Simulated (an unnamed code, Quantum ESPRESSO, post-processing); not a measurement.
# F-SiC-H chair, 1 layer in a field-effect set-up, part 5 of 8

How rigid are the bands of F-SiC-H chair, 1 layer under field-effect doping?

Quantum ESPRESSO 7.5; plane-wave DFT, PBE, GBRV ultrasoft pseudopotentials; geometry by the unnamed code with PAW datasets.

So far. Step 7 (Ground state: charge -0.0165 e against a gate): The run needed 13 iterations to bring the estimated error under 1e-07 Ry. Step 8 (Valence density): The density integrates to 16.016 electrons, as the 16.02 of the input ask.

### 10. Induced charge

The planar mean by z:

```csv
z (Å),planar mean (e/Å³)
6.5,-5.7e-8
7.0,4.8e-7
7.5,1.2e-5
8.0,1.2e-4
8.5,3.3e-4
9.0,5.9e-4
9.5,8.3e-4
10.0,9.5e-4
10.5,8.1e-4
11.0,2.3e-4
11.5,-6.7e-5
12.0,1.4e-4
12.5,-1.3e-4
13.0,-2.3e-5
13.5,6.8e-5
14.0,4.8e-5
14.5,-6.2e-6
15.0,-6.1e-6
15.5,2.1e-6
16.0,2.1e-6
16.5,9.8e-7
17.0,3.7e-7
17.5,1.3e-7
18.0,4.3e-8
```

Running integral, electrons below z against z:

z (Å), running integral, electrons below z (e/Å²) and a bar:
```
      7.0    0.00000 
      7.5    0.00000 
      8.0    0.00004 #
      8.5    0.00016 ##
      9.0    0.00040 ######
      9.5    0.00077 ############
     10.0    0.00123 ###################
     10.5    0.00168 ##########################
     11.0    0.00192 ##############################
     11.5    0.00191 #############################
     12.0    0.00195 ##############################
     12.5    0.00194 ##############################
     13.0    0.00189 #############################
     13.5    0.00192 ##############################
     14.0    0.00194 ##############################
     14.5    0.00195 ##############################
     15.0    0.00195 ##############################
     15.5    0.00195 ##############################
     16.0    0.00195 ##############################
     16.5    0.00195 ##############################
     17.0    0.00195 ##############################
     17.5    0.00195 ##############################
     18.0    0.00195 ##############################
     18.5    0.00195 ##############################
     19.0    0.00195 ##############################
     19.5    0.00195 ##############################
     20.0    0.00195 ##############################
     20.5    0.00195 ##############################
     21.0    0.00195 ##############################
     21.5    0.00195 ##############################
     22.0    0.00195 ##############################
     22.5    0.00195 ##############################
     23.0    0.00195 ##############################
     23.5    0.00195 ##############################
     24.0    0.00195 ##############################
     24.5    0.00195 ##############################
     25.0    0.00195 ##############################
```

### 11. SCF with pw.x: charge -0.0495 e against a gate

g2.in reads:

```
&control
  prefix = 'g2'
  outdir = './out'
  pseudo_dir = './pseudo'
  calculation = 'scf'
  tprnfor = .true.
  tefield = .true.
  dipfield = .true.
  gate = .true.
/
&system
  ibrav = 0
  nat = 4
  ntyp = 4
  ecutwfc = 40
  ecutrho = 200
  occupations = 'smearing'
  smearing = 'fd'
  degauss = 0.004
  edir = 3
  emaxpos = 0.216586
  eopreg = 0.01
  eamp = 0.0
  zgate = 0.228586
  block = .true.
  block_1 = 0.149764
  block_2 = 0.307409
  block_height = 2.0
  tot_charge = -0.0495
  nbnd = 14
/
&electrons
  conv_thr = 1e-07
  mixing_beta = 0.4
  electron_maxstep = 120
  mixing_mode = 'local-TF'
  startingpot = 'file'
/
ATOMIC_SPECIES
  H   1.0080  h_pbe_v1.4.uspp.F.UPF
  C   12.0110  c_pbe_v1.2.uspp.F.UPF
  Si  28.0850  si_pbe_v1.uspp.F.UPF
  F   18.9984  f_pbe_v1.4.uspp.F.UPF
CELL_PARAMETERS angstrom
  3.12767242809598 0.00000000000000 0.00000000000000
  -1.56383621404799 2.70864377744728 0.00000000000000
  0.00000000000000 0.00000000000000 25.37333333330000
ATOMIC_POSITIONS crystal
  H   0.666666666667 0.333333333333 0.434481454119
  C   0.666666666667 0.333333333333 0.478119888269
  Si  0.333333333333 0.666666666667 0.500195505871
  F   0.333333333333 0.666666666667 0.563162163740
K_POINTS automatic
  12 12 1 0 0 0
```

The run is started by

```bash
$ cp -r out/g1.save out/g2.save
$ OMP_NUM_THREADS=1 mpirun -n 2 pw.x -nk 2 -in g2.in > g2.out
```

Log:

```text
[banner, memory and clock lines left out]
Program PWSCF v.7.5 starts
[...]
Message from routine setup:
[...]
number of electrons       =        16.05
     number of Kohn-Sham states=           14
     kinetic-energy cutoff     =      40.0000  Ry
     charge density cutoff     =     200.0000  Ry
[...]
number of k points=    19  Fermi-Dirac smearing, width (Ry)=  0.0040
[...]
Dense  grid:    69161 G-vectors     FFT dimensions: (  27,  27, 216)
[...]
The initial density is read from file :
[...]
negative rho (up, down):  7.015E-04 0.000E+00
[...]
Starting wfcs are   13 randomized atomic wfcs +    1 random wfcs
[...]
negative rho (up, down):  2.062E-03 0.000E+00
[...]
estimated scf accuracy    <       0.02724617 Ry
[...]
negative rho (up, down):  7.131E-03 0.000E+00
[...]
estimated scf accuracy    <       0.01647359 Ry
[...]
negative rho (up, down):  9.709E-03 0.000E+00
[...]
estimated scf accuracy    <       0.00293253 Ry
[...]
negative rho (up, down):  8.419E-03 0.000E+00
[...]
estimated scf accuracy    <       0.00066873 Ry
[...]
negative rho (up, down):  7.785E-03 0.000E+00
[...]
estimated scf accuracy    <       0.00030954 Ry
[...]
negative rho (up, down):  5.170E-03 0.000E+00
[...]
estimated scf accuracy    <       0.00024565 Ry
[...]
negative rho (up, down):  3.279E-03 0.000E+00
[...]
estimated scf accuracy    <       0.00016059 Ry
[...]
negative rho (up, down):  2.652E-03 0.000E+00
[...]
estimated scf accuracy    <       0.00009698 Ry
[...]
negative rho (up, down):  1.949E-03 0.000E+00
[...]
estimated scf accuracy    <       0.00002886 Ry
[...]
negative rho (up, down):  1.724E-03 0.000E+00
[...]
estimated scf accuracy    <       0.00001324 Ry
[...]
negative rho (up, down):  9.066E-04 0.000E+00
[...]
estimated scf accuracy    <       0.00000533 Ry
[...]
negative rho (up, down):  8.149E-04 0.000E+00
[...]
estimated scf accuracy    <       0.00000069 Ry
[...]
negative rho (up, down):  7.167E-04 0.000E+00
[...]
Total length         47.4692 bohr
[...]
estimated scf accuracy    <       0.00000026 Ry
[...]
negative rho (up, down):  6.803E-04 0.000E+00
[...]
Computed dipole along edir(3) :
[...]
Dipole               -0.7358 Ry au,         -1.8703 Debye
        Dipole field         -0.0064 Ry au,
        Potential amp.        0.6052 Ry
        Total length         47.4692 bohr
[...]
the Fermi energy is    -1.9675 ev
!    total energy              =     -73.64934451 Ry
     estimated scf accuracy    <       0.00000009 Ry
     smearing contrib. (-TS)   =      -0.00026028 Ry
     internal energy E=F+TS    =     -73.64908423 Ry
[...]
one-electron contribution =    -629.37447324 Ry
     hartree contribution      =     318.99834298 Ry
     xc contribution           =     -18.16086022 Ry
     ewald contribution        =     258.09135695 Ry
     electric field correction =       0.00469065 Ry
     gate field correction     =      -3.20814134 Ry
     convergence has been achieved in  14 iterations
     negative rho (up, down):  6.803E-04 0.000E+00
[...]
Total force =     0.012965     Total SCF correction =     0.000877
[...]
```

Numbers from this step:

```
Fermi energy : -1.968 eV
```

### 12. Valence density

g2.rho.in reads:

```
&inputpp
  prefix = 'g2'
  outdir = './out'
  filplot = 'g2.rho.dat'
  plot_num = 0
/
```

The run is started by

```bash
$ OMP_NUM_THREADS=1 mpirun -n 2 pp.x -in g2.rho.in > g2.rho.out
```

Numbers from this step:

- electrons by integration: 16.05 e

### 13. Electrostatic potential

plot_num = 11 writes the bare and Hartree potential. It leaves out exchange and correlation, which fade slowly, so it flattens close to the surface.

g2.pot.in reads:

```
&inputpp
  prefix = 'g2'
  outdir = './out'
  filplot = 'g2.pot.dat'
  plot_num = 11
/
```

The run is started by

```bash
$ OMP_NUM_THREADS=1 mpirun -n 2 pp.x -in g2.pot.in > g2.pot.out
```

### 14. Bands along a path: charge -0.0495 e against a gate

g2.bands.in reads:

```
&control
  prefix = 'g2.bands'
  outdir = './out'
  pseudo_dir = './pseudo'
  calculation = 'bands'
  tefield = .true.
  dipfield = .true.
  gate = .true.
/
&system
  ibrav = 0
  nat = 4
  ntyp = 4
  ecutwfc = 40
  ecutrho = 200
  occupations = 'smearing'
  smearing = 'fd'
  degauss = 0.004
  edir = 3
  emaxpos = 0.216586
  eopreg = 0.01
  eamp = 0.0
  zgate = 0.228586
  block = .true.
  block_1 = 0.149764
  block_2 = 0.307409
  block_height = 2.0
  tot_charge = -0.0495
  nbnd = 14
/
&electrons
  conv_thr = 1e-07
  mixing_beta = 0.4
  electron_maxstep = 120
  mixing_mode = 'local-TF'
/
ATOMIC_SPECIES
  H   1.0080  h_pbe_v1.4.uspp.F.UPF
  C   12.0110  c_pbe_v1.2.uspp.F.UPF
  Si  28.0850  si_pbe_v1.uspp.F.UPF
  F   18.9984  f_pbe_v1.4.uspp.F.UPF
CELL_PARAMETERS angstrom
  3.12767242809598 0.00000000000000 0.00000000000000
  -1.56383621404799 2.70864377744728 0.00000000000000
  0.00000000000000 0.00000000000000 25.37333333330000
ATOMIC_POSITIONS crystal
  H   0.666666666667 0.333333333333 0.434481454119
  C   0.666666666667 0.333333333333 0.478119888269
  Si  0.333333333333 0.666666666667 0.500195505871
  F   0.333333333333 0.666666666667 0.563162163740
K_POINTS crystal_b
4
  0.0000000000 0.0000000000 0.0000000000 14
  0.5000000000 0.0000000000 0.0000000000 14
  0.3333333333 0.3333333333 0.0000000000 14
  0.0000000000 0.0000000000 0.0000000000 1
```

The run is started by

```bash
$ cp -r out/g2.save out/g2.bands.save
$ cp out/g2.xml out/g2.bands.xml
$ OMP_NUM_THREADS=1 mpirun -n 2 pw.x -nk 2 -in g2.bands.in > g2.bands.out
```

Log:

```text
[banner, memory and clock lines left out]
Program PWSCF v.7.5 starts
[citation notice left out]

[...]
Message from routine setup:
[...]
bravais-lattice index     =            0
     lattice parameter (alat)  =       5.9104  a.u.
     unit-cell volume          =    1450.5987 (a.u.)^3
     number of atoms/cell      =            4
     number of atomic types    =            4
     number of electrons       =        16.05
     number of Kohn-Sham states=           14
     kinetic-energy cutoff     =      40.0000  Ry
     charge density cutoff     =     200.0000  Ry
     Exchange-correlation=  SLA  PW   PBX  PBC
                           (   1   4   3   4   0   0   0)

[...]
PseudoPot. # 1 for H  read from file:
     ./pseudo/h_pbe_v1.4.uspp.F.UPF
     Pseudo is Ultrasoft, Zval =  1.0
     Generated by new atomic code, or converted to UPF format
     Using radial grid of  615 points,  2 beta functions with:
                l(1) =   0
                l(2) =   0
     Q(r) pseudized with  8 coefficients,  rinner =    0.700

     PseudoPot. # 2 for C  read from file:
     ./pseudo/c_pbe_v1.2.uspp.F.UPF
     Pseudo is Ultrasoft + core correction, Zval =  4.0
     Generated by new atomic code, or converted to UPF format
     Using radial grid of  721 points,  4 beta functions with:
                l(1) =   0
                l(2) =   0
                l(3) =   1
                l(4) =   1
     Q(r) pseudized with  8 coefficients,  rinner =    1.100   1.100   1.100

     PseudoPot. # 3 for Si read from file:
     ./pseudo/si_pbe_v1.uspp.F.UPF
     Pseudo is Ultrasoft + core correction, Zval =  4.0
     Generated by new atomic code, or converted to UPF format
     Using radial grid of  899 points,  6 beta functions with:
                l(1) =   0
                l(2) =   0
                l(3) =   1
                l(4) =   1
                l(5) =   2
                l(6) =   2
     Q(r) pseudized with  8 coefficients,  rinner =    0.900   0.900   0.900
                                                       0.900   0.900

     PseudoPot. # 4 for F  read from file:
     ./pseudo/f_pbe_v1.4.uspp.F.UPF
     Pseudo is Ultrasoft, Zval =  7.0
     Generated by new atomic code, or converted to UPF format
     Using radial grid of  799 points,  4 beta functions with:
                l(1) =   0
                l(2) =   0
                l(3) =   1
                l(4) =   1
     Q(r) pseudized with  8 coefficients,  rinner =    0.950   0.950   0.950

     atomic species   valence    mass     pseudopotential
     H                 1.00     1.00800     H ( 1.00)
     C                 4.00    12.01100     C ( 1.00)
     Si                4.00    28.08500     Si( 1.00)
     F                 7.00    18.99840     F ( 1.00)

      6 Sym. Ops. (no inversion) found

                                    s                        frac. trans.

      isym =  1     identity

 cryst.   s( 1) = (     1          0          0      )
                  (     0          1          0      )
                  (     0          0          1      )

 cart.    s( 1) = (  1.0000000 -0.0000000  0.0000000 )
                  (  0.0000000  1.0000000  0.0000000 )
                  (  0.0000000  0.0000000  1.0000000 )

      isym =  2     120 deg rotation - cryst. axis [0,0,1]

 cryst.   s( 2) = (     0          1          0      )
                  (    -1         -1          0      )
                  (     0          0          1      )

 cart.    s( 2) = ( -0.5000000 -0.8660254  0.0000000 )
                  (  0.8660254 -0.5000000  0.0000000 )
                  (  0.0000000  0.0000000  1.0000000 )

      isym =  3     120 deg rotation - cryst. axis [0,0,-1]

 cryst.   s( 3) = (    -1         -1          0      )
                  (     1          0          0      )
                  (     0          0          1      )

 cart.    s( 3) = ( -0.5000000  0.8660254  0.0000000 )
                  ( -0.8660254 -0.5000000  0.0000000 )
                  (  0.0000000  0.0000000  1.0000000 )

      isym =  4     inv. 180 deg rotation - cart. axis [1,0,0]

 cryst.   s( 4) = (    -1          0          0      )
                  (     1          1          0      )
                  (     0          0          1      )

 cart.    s( 4) = ( -1.0000000 -0.0000000  0.0000000 )
                  (  0.0000000  1.0000000  0.0000000 )
                  (  0.0000000  0.0000000  1.0000000 )

      isym =  5     inv. 180 deg rotation - cryst. axis [0,1,0]

 cryst.   s( 5) = (     1          1          0      )
                  (     0         -1          0      )
                  (     0          0          1      )

 cart.    s( 5) = (  0.5000000  0.8660254  0.0000000 )
                  (  0.8660254 -0.5000000  0.0000000 )
                  (  0.0000000  0.0000000  1.0000000 )

      isym =  6     inv. 180 deg rotation - cryst. axis [1,1,0]

 cryst.   s( 6) = (     0         -1          0      )
                  (    -1          0          0      )
                  (     0          0          1      )

 cart.    s( 6) = (  0.5000000 -0.8660254  0.0000000 )
                  ( -0.8660254 -0.5000000  0.0000000 )
                  (  0.0000000  0.0000000  1.0000000 )

[...]
number of k points=    43  Fermi-Dirac smearing, width (Ry)=  0.0040
[...]
Dense  grid:    69161 G-vectors     FFT dimensions: (  27,  27, 216)

     Smooth grid:    49471 G-vectors     FFT dimensions: (  24,  24, 200)

     Adding charged plate to compensate the charge of the system - add_gatefield
     see PRB 89, 245406 (2014), works only for 2D systems perpendicular to z
                                i.e. 3rd lattice vector is (0,0,c)

        prefactor of the potential in [Ha a.u.]:    -0.010280
               position of the gate within cell:     0.22859
         ion-gate + gate-gate contribution to the total energy:    -3.208141
                         gate-gate contribution:     0.004067

        Adding potential to prevent charge spilling into region of the gate
        Potential is linearly increased and decreased within the first/last eopreg of block_size
        block_size =  0.15764 in units of unit cell length
        block_height =  2.00000 in Ry

     The potential is recalculated from file :
     ./out/g2.bands.save/charge-density

     negative rho (up, down):  6.803E-04 0.000E+00

     Adding external electric field

     Computed dipole along edir(3) :
        Elec. dipole         -1.3560 Ry au,         -3.4466 Debye
        Ion. dipole          -1.3624 Ry au,         -3.4628 Debye
        Dipole               -0.7358 Ry au,         -1.8703 Debye
        Dipole field         -0.0064 Ry au,

        Potential amp.        0.6052 Ry
        Total length         47.4692 bohr

     Starting wfcs are   13 randomized atomic wfcs +    1 random wfcs

     Band Structure Calculation
     Davidson diagonalization with overlap

     Computing kpt #:     1  of    22 on this pool

     Computing kpt #:     2  of    22 on this pool

     Computing kpt #:     3  of    22 on this pool

     Computing kpt #:     4  of    22 on this pool

     Computing kpt #:     5  of    22 on this pool

     Computing kpt #:     6  of    22 on this pool

     Computing kpt #:     7  of    22 on this pool

     Computing kpt #:     8  of    22 on this pool

     Computing kpt #:     9  of    22 on this pool

     Computing kpt #:    10  of    22 on this pool

     Computing kpt #:    11  of    22 on this pool

     Computing kpt #:    12  of    22 on this pool

     Computing kpt #:    13  of    22 on this pool

     Computing kpt #:    14  of    22 on this pool

     Computing kpt #:    15  of    22 on this pool

     Computing kpt #:    16  of    22 on this pool

     Computing kpt #:    17  of    22 on this pool

     Computing kpt #:    18  of    22 on this pool

     Computing kpt #:    19  of    22 on this pool

     Computing kpt #:    20  of    22 on this pool

     Computing kpt #:    21  of    22 on this pool

     Computing kpt #:    22  of    22 on this pool

     ethr =  6.23E-10,  avg # of iterations = 63.9

     End of band structure calculation

          k = 0.0000 0.0000 0.0000 (  6127 PWs)   bands (ev):

   -28.2736 -18.4210 -11.8654  -9.1515  -8.2139  -8.2139  -5.1907  -5.1907
    -2.0938   0.1610   1.6713   3.1136   3.1466   3.1466

          k = 0.0357 0.0206 0.0000 (  6121 PWs)   bands (ev):

   -28.2713 -18.4029 -11.8569  -9.1587  -8.2231  -8.2192  -5.2948  -5.2143
    -2.0687   0.2287   1.7080   3.0705   3.1691   3.2085

[...]
```

Numbers from this step:

- valence top, on the run's zero: -5.191 eV
- conduction bottom, on the run's zero: -2.094 eV
- gap by band count: 3.097 eV

Band numbers count within the set of bands kept for display. Electronic bands along the path, in eV, zero at the Fermi level; # counts the bands kept:

```csv
point,#2,#3,#4,#5,#6,#7,#8,#9
Γ,-6.25,-6.25,-3.22,-3.22,-0.13,2.13,3.64,5.08
halfway,-6.71,-6.46,-5.76,-3.99,1.02,2.28,4.17,5.78
M,-7.50,-6.69,-6.07,-4.54,1.17,2.95,4.05,5.66
halfway,-7.57,-7.14,-5.99,-5.51,2.32,4.10,4.38,5.63
K,-7.99,-7.37,-6.23,-5.80,3.46,3.86,4.98,6.05
halfway,-7.02,-6.58,-5.78,-4.70,1.39,2.98,4.70,5.33
Γ,-6.25,-6.25,-3.22,-3.22,-0.13,2.13,3.64,5.08
```

The electronic bands as a text plot (rows in eV, shown from -8.0 to 5.1 only):

```
    4.8 |*******                     *******  *******************
    4.3 |     *******        ***********  ****          *****
    3.7 |*****       ********    **     **    *              ****
    3.2 |                    ****     ******** *********
    2.7 |    ******     *****       **        ***       ******
    2.1 |****      *****         ***             **           ***
    1.6 |           ******     **                  ***
    1.0 |          *      *****                       **
    0.5 |     *****                                     ***
   -0.1 |*****                                             ******
   -0.6 |
   -1.2 |
   -1.7 |
   -2.3 |
   -2.8 |
   -3.4 |*******                                           ******
   -3.9 |    *  *****                                   ***  *
   -4.4 |     **     ***********                    ****   **
   -5.0 |       *               **                 *    ***
   -5.5 |        ***              ***************** ****
   -6.1 |*******    ********************************       ******
   -6.6 |     *******************                **********
   -7.2 |********   *******      ****************  ***   ********
   -7.7 |        ****      ******************************
         Γ                   M           K                      Γ
```

An edge by band count lies at the Fermi level or within reach of the smearing, so that band is partly filled.

Along this path the valence top lies at Γ and the conduction bottom at Γ.

### 15. Induced charge

The planar mean oscillates, so the rows of the table below give means over windows of 1 Å about each position, cut where the curve ends. Its maxima inside the range that stand out by 2 % of the span (Å: e/Å³): 9.7: 0.00265, 12.0: 3.2e-4, 13.4: 1.3e-4. Its minima: 11.4: -2.1e-4, 12.6: -3.2e-4.

Table of planar mean by z; means over each step:

```csv
z (Å),planar mean (e/Å³)
6,4.0e-8
7,1.3e-5
8,6.0e-4
9,0.00211
10,0.00246
11,5.9e-4
12,6.8e-5
13,-7.0e-5
14,6.2e-5
15,-5.8e-6
16,3.6e-6
17,6.4e-7
18,6.6e-8
```

Table of running integral, electrons below z by z:

```csv
z (Å),"running integral, electrons below z (e/Å²)"
6,0
7,1.2e-6
8,1.7e-4
9,0.00164
10,0.00419
11,0.00582
12,0.00587
13,0.00574
14,0.00584
15,0.00584
16,0.00584
17,0.00584
18,0.00584
19,0.00584
20,0.00584
21,0.00584
22,0.00584
23,0.00584
24,0.00584
25,0.00584
```

(Continued in part 6 of 8.)

[Logs are printed without paths, hosts, clocks, repeated set-up lines and the standing remarks that a program may print on its own settings, such as how far it seeks lower states.]

[Hosts, paths, dates, database ids (printed as entryN), source tags and the programs' standing remarks are cut or masked in the printed files.]

[Maps of the electrostatic potential energy from the unnamed code leave out the sawtooth potential of an applied field or a dipole correction, so their vacuum need not be flat; planar profiles and work functions include it.]
